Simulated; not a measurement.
**BaTe: a first pass over candidate cells**

Level of theory: DFT PBE, scalar-relativistic, plane waves, PAW. The screen uses 420 eV, coarse Γ-centred meshes (up to 0.6 Å⁻¹ on the start cell), Gaussian smearing of 0.2 eV, tolerances of 0.08 eV/Å and 0.8 GPa and 16 steps at most, with the symmetry of each start kept. No spin polarisation. Energies are free energies per atom, good to about 0.1 eV/atom between metallic cells, end volumes are rough, and groups of ends are read at 0.1 Å.

The candidates are structure types from databases with the species swapped and random cells on Wyckoff sites, with guessed sizes.

```csv
#,made from,sites,V start (Å³/atom)
1,random sites (Pm-3m),Ba 1b; Te 1a,42.2
2,random sites (I4mm),Ba 2a; Te 2a,34.5
3,FeO cell (P-1),"Ba 2i; Te 1a, 1g",37.7
4,random sites (I-43m),"Ba 6b, 2a; Te 8c",35.1
5,TmSe cell (Fm-3m),Ba 4b; Te 4a,30.8
6,InAs cell (F-43m),Ba 4a; Te 4d,39.9
7,random sites (P2/m),Ba 1g; Te 1b,38.7
8,TlF cell (I4/mmm),Ba 2b; Te 2a,36.1
9,random sites (Imm2),Ba 2b; Te 2b,39.7
10,random sites (P6/mmm),Ba 1b; Te 1a,35.1
11,LaGe cell (Cmcm),"Ba 4c, 4c; Te 8f",37.7
12,SiC cell (F-43m),Ba 4a; Te 4c,29.0
13,random sites (P-6m2),Ba 1a; Te 1d,41.4
14,random sites (P4/mmm),Ba 1d; Te 1c,35.2
15,YGa cell (Cmcm),Ba 4c; Te 4c,40.3
16,random sites (P-62m),"Ba 3f; Te 1b, 2e",34.5
17,CsI cell (Pmmn),Ba 2a; Te 2b,43.5
18,random sites (I-4m2),Ba 2c; Te 2a,41.7
19,random sites (Amm2),Ba 2a; Te 2a,37.4
20,TaP cell (I4_1/amd),Ba 4a; Te 4b,30.7
21,random sites (P6mm),Ba 1a; Te 1a,39.8
22,BN cell (P6_3/mmc),Ba 2d; Te 2c,35.7
23,random sites (C2/c),Ba 4e; Te 4d,43.2
24,random sites (R3m),Ba 3a; Te 3a,34.1
25,HoBi cell (Fm-3m),Ba 4a; Te 4b,38.8
26,random sites (P-1),"Ba 1b, 1h; Te 2i",36.5
27,ScIn cell (P4/mmm),Ba 1a; Te 1d,36.4
28,random sites (Immm),"Ba 2d, 2b; Te 4h",40.6
29,random sites (R-3m),"Ba 3a, 3b; Te 6c",34.2
30,random sites (P4/mmm),Ba 1c; Te 1a,38.0
31,SbAs cell (R-3m),Ba 3b; Te 3a,33.6
32,random sites (Cmmm),Ba 4g; Te 4h,38.2
33,random sites (Cmmm),"Ba 4l, 4e; Te 8o",38.9
```

Q: Rank the ends, and say which starts fall together.

A: The lowest end has space group Fm-3m (No. 225) and 44.1 Å³/atom; candidates 2, 3, 5, 8, 9, 17, 23, 25 and 31 all fall into it. The lowest start before relaxing, candidate 17, is one of them.

| # | E start (eV/atom) | E end (eV/atom) | end group | V end (Å³/atom) | finished | same end as |
| --- | --- | --- | --- | --- | --- | --- |
| 9 | 0.76 | 0.00 | Fm-3m | 44.1 | yes | - |
| 5 | 0.68 | 0.00 | Fm-3m | 44.1 | yes | 9 |
| 8 | 0.34 | 0.00 | I4/mmm | 44.2 | yes | 9 |
| 31 | 0.37 | 0.00 | Fm-3m | 43.7 | yes | 9 |
| 25 | 0.07 | 0.00 | Fm-3m | 44.7 | yes | 9 |
| 23 | 0.66 | 0.00 | Fm-3m | 44.1 | yes | 9 |
| 2 | 0.51 | 0.00 | Fm-3m | 43.4 | yes | 9 |
| 3 | 0.17 | 0.00 | Fm-3m | 45.0 | yes | 9 |
| 17 | 0.00 | 0.00 | Pmmn | 43.5 | yes | 9 |
| 15 | 0.48 | 0.11 | Cmcm | 41.6 | yes | - |
| 13 | 0.14 | 0.12 | P-6m2 | 44.1 | yes | - |
| 11 | 0.71 | 0.15 | Cmcm | 41.3 | yes | - |
| 29 | 0.33 | 0.16 | R-3m | 38.2 | yes | - |
| 4 | 0.20 | 0.17 | Pm-3m | 38.4 | yes | 29 |
| 1 | 0.20 | 0.17 | Pm-3m | 38.1 | yes | 29 |
| 22 | 8.41 | 0.17 | P6_3/mmc | 50.5 | stopped early | - |
| 7 | 1.24 | 0.17 | Pm-3m | 38.0 | yes | 29 |
| 27 | 0.67 | 0.17 | Pm-3m | 38.1 | yes | 29 |
| 18 | 0.38 | 0.25 | I-4m2 | 48.5 | yes | - |
| 6 | 1.04 | 0.27 | F-43m | 59.4 | yes | - |
| 12 | 3.24 | 0.27 | F-43m | 61.2 | yes | 6 |
| 24 | 1.88 | 0.27 | R3m | 60.1 | yes | - |
| 26 | 2.47 | 0.31 | P-1 | 37.1 | stopped early | - |
| 20 | 1.38 | 0.33 | I4_1/amd | 42.3 | yes | - |
| 30 | 2.76 | 0.43 | P4/mmm | 74.4 | yes | - |
| 19 | 1.60 | 0.44 | P4/mmm | 69.1 | yes | 30 |
| 28 | 3.26 | 0.88 | Immm | 77.0 | yes | - |
| 33 | 3.75 | 0.97 | Cmmm | 45.9 | stopped early | - |
| 32 | 2.44 | 1.42 | Cmmm | 72.9 | yes | - |
| 10 | 2.27 | 1.43 | P6/mmm | 79.2 | yes | - |
| 16 | 3.96 | 1.43 | P-62m | 85.0 | yes | - |
| 21 | 1.84 | 1.46 | P6/mmm | 73.7 | yes | 10 |
| 14 | 2.20 | 1.58 | P4/mmm | 50.6 | yes | - |

Energies count from the lowest end; groups are read at 0.1 Å. Cells stopped early, at the step cap or the time limit, are upper bounds. Ends are matched loosely, so a merged end can be a slightly distorted copy, and ends listed apart can be strained forms of one structure.

These runs have no spin–orbit coupling, which can matter for Te. The runs shown took about 33 CPU minutes on Intel(R) Xeon(R) Platinum 8259CL CPU @ 2.50GHz (Skylake/Cascade Lake), a shared host. Some candidate types were left out of the draw beforehand, so a known form may be missing.
